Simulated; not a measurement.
Zr, diamond: geometry optimisation

Theory: DFT, PBE, plane waves (420 eV) with PAW, scalar-relativistic.

k-point mesh 9×9×9, Fermi-Dirac smearing 0.1 eV, no spin polarisation. Cell and atoms relax.

Starting structure:

```xyz
2
Lattice="0.0000 3.1558 3.1558 3.1558 0.0000 3.1558 3.1558 3.1558 0.0000" Properties=species:S:1:pos:R:3 pbc="T T T"
Zr    0.7890    0.7890    0.7890
Zr    5.5227    5.5227    5.5227
```

Question: What cell does the relaxation end in?

Answer: Fd-3m with a = 6.289 Å; 31.09 Å³ per atom against 31.43 at the start (-1.1 %).

Question: How much energy does the relaxation gain?

Answer: 0.4 meV per atom.

Run time: the PBE relaxation behind this (2 atoms in its input) took 9.2 s of wall time on one thread (processor not recorded). The program was a development build.
